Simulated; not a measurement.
Method: PBEsol, scalar-relativistic; no spin polarisation; PAW, 420 eV, Γ-centred 10×10×6 mesh, 0.05 eV Gaussian smearing; PAW files: the program's generated set soft_2.

A compound XF2 has these computed properties.

- Space group: P-3m1 (No. 164)
- Conventional cell: a = 3.628 Å, b = 3.628 Å, c = 4.319 Å, α = 90.00°, β = 90.00°, γ = 120.00°
- Volume: 16.41 Å³/atom
- Band gap: 1.12 eV
- Smallest direct gap: 1.23 eV
- Formation energy from the elements (0 K, uncorrected): -1.33 eV/atom

Sites: X on 1a, F on 2d.

Q: Which element is X?
A. Pb
B. Tl
C. Au
D. Hg

A: D. X is Hg, so the compound is HgF2.

This is a trial structure; measured cells of the compound in the Crystallography Open Database are in space group Fm-3m.

Kohn–Sham gaps of semilocal functionals lie under measured ones, often by a third or more. No spin–orbit coupling, a notable omission for heavy elements.

Time and hardware: the PBEsol single point behind this (3 atoms in its input) took 13 s (wall time) on 4 threads (processor not recorded). The program was a development build.
